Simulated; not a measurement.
# Structures of Au₃Br: which is lowest?

Plane-wave DFT with scalar-relativistic PAW potentials, cutoff 420 eV, Γ-centred meshes chosen by cell and gap, Gaussian smearing with energies taken to zero width. Every cell was relaxed (cell and atoms) in a run of its own, within the symmetry of its start. Functional: PBE.

Relaxed structures (starts from databases or built by putting these elements on another compound's sites):
A. P6/mmm, 4 atoms in the computed cell, a = 4.990 Å, c = 5.244 Å; sites (symmetry × multiplicity) Au -6m2 × 2 + 6/mmm × 1, Br 6/mmm × 1; start: built
B. P6_3/mmc, 8 atoms in the computed cell, a = 6.782 Å, c = 4.429 Å; sites (symmetry × multiplicity) Au mm2 × 6, Br -6m2 × 2; start: built

Q: Rank them by energy. Could pressure change the order?

A:
| structure | group | E − E(lowest) (meV/atom) | V (Å³/atom) | gap on mesh (eV) |
| --- | --- | --- | --- | --- |
| B | P6_3/mmc | 0.0 | 22.05 | 0.00 |
| A | P6/mmm | 406 | 28.27 | 0.00 |

B is lowest, 406 meV/atom under A. The lowest is also the densest of these, so pressure wouldn't bring one of the others in at first order. Other structures may lie lower than all of these, and vibrations aren't counted.

Spin-orbit coupling is left out, which matters for the bands of heavy elements.

Time and hardware: of two timed runs behind this (PBE cell relaxation; inputs of 4 to 8 atoms), the shorter took 47 s of wall time and the longer 48 s, on one thread of Intel Xeon 6975P-C (Granite Rapids). The hosts were shared, so the times are rough. The program was a development build.
